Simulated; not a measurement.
Theory: DFT PBE, scalar-relativistic, plane waves, PAW. Cutoff 420 eV, Γ-centred 18×12×10 mesh (4-atom cell), Gaussian smearing of 0.10 eV, no spin polarisation.

The zero of energy is the elements' standard structures at the same level; no fitted shifts are applied.

**Question.** Suggest a trial structure for an orthorhombic metal with formula AlCu3, with a formation energy near −0.14 eV/atom and a density near 7.16 g/cm³, in a cell of 4 atoms. Its symmetry should be Pmmm (No. 47).

**Answer.** AlCu3, space group Pmmm (No. 47). Around Al lie 10 Cu at 2.58–2.66 Å and 2 Al at 2.75 Å; Cu on a site of symmetry mm2 has 8 Cu at 2.56–2.75 Å and 4 Al at 2.58 Å; Cu on a site of symmetry mmm is surrounded by 8 Cu at 2.56 Å, 2 Al at 2.66 Å and 2 Cu at 2.75 Å.

```cif
data_structure
_symmetry_space_group_name_H-M 'P 1'
_symmetry_Int_Tables_number 1
_cell_length_a 2.7485
_cell_length_b 3.4441
_cell_length_c 5.3279
_cell_angle_alpha 90.000
_cell_angle_beta 90.000
_cell_angle_gamma 90.000
_cell_volume 50.44
loop_
_atom_site_label
_atom_site_type_symbol
_atom_site_fract_x
_atom_site_fract_y
_atom_site_fract_z
_atom_site_occupancy
Al1 Al 0.50000 0.50000 0.00000 1
Cu1 Cu 0.00000 0.00000 0.74627 1
Cu2 Cu 0.00000 0.00000 0.25373 1
Cu3 Cu 0.50000 0.50000 0.50000 1
```

| Item | Value |
| --- | --- |
| Volume per atom | 12.61 Å³ |
| Density | 7.16 g/cm³ |
| Energy over the elements | −0.14 eV/atom |
| Gap on the 18×12×10 mesh of the 4-atom cell | 0 eV (a metal) |

It was reached by relaxing an invented guess, and it needn't be the stable form of this composition. Other answers may fit too; this one was computed.

A structure relaxed within its symmetry needn't be a true minimum.

Wall time of the runs with 4 atoms in the input, where recorded: PBE single point, 2.5 s; PBE cell relaxation (3 runs), 11 s to 2.6 min each. They ran on one thread of Intel Xeon 6975P-C (Granite Rapids). Launch command: `dft run input.yaml --threads 1 --pin off --max-ram 2560MiB --backend cpu --events-out ev --progress --plain --runs-dir out`. The times give a sense of scale, and aren't a controlled comparison. The hosts were shared, and the program was a development build.
